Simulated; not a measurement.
**SnS2 at a changed volume — field gradients at the nuclei**

The cell is a COD entry, relaxed with PBE at fixed cell and then changed (volume scaled by 1.02, ions relaxed).

```
CELL_PARAMETERS angstrom
3.62887 0.00000 0.00000
-1.81444 3.14270 0.00000
0.00000 0.00000 5.49616
ATOMIC_POSITIONS crystal
Sn 0.00000 0.00000 0.00000
S 0.66667 0.33333 0.73122
S 0.33333 0.66667 0.26878
```

Atoms are numbered from 1 in the order listed; like atoms form one site, named after its first atom.

Level of theory: DFT, PBE, plane waves and PAW, scalar-relativistic, 420 eV cutoff, Γ-centred 14×14×8 k-points, Fermi–Dirac smearing 0.02 eV.

Conventions: |V_zz| ≥ |V_yy| ≥ |V_xx|, η = (V_xx − V_yy)/V_zz, C_Q = eQV_zz/h.

³³S: I = 3/2, Q = -69.40 mb. Quadrupole moments are those of Pyykkö's year-2017 table.

| site | atoms (order as listed) | first shell | V_xx, V_yy, V_zz (10²¹ V/m²) | η | C_Q (MHz) |
| --- | --- | --- | --- | --- | --- |
| Sn | 1 | 6 S at 2.56 Å | -0.45, -0.45, 0.91 | 0.00 | – |
| S | 2, 3 | 3 Sn at 2.56 Å | 1.91, 1.91, -3.82 | 0.00 | 6.41 |

An axis of threefold or higher order runs through Sn and S, so V_zz lies along it and η is zero.

Sn has no stable isotope with a ground-state quadrupole moment in the table, so no C_Q is given.

Without spin–orbit coupling (the program notes it for Sn) the gradients can shift by some per cent, and by up to a factor of two, as the program warns. At this changed cell the PBE pressure is 6 GPa.

The relaxation (3 steps) took 14 s of wall time (14 s of CPU time) and 0.56 GiB at its peak, on 1 thread of Intel Xeon 6975P-C (Granite Rapids) (x86_64; 16 cores open to the job, memory cap 3.0 GiB, no GPU), a shared host with a load of 0.6 a core.
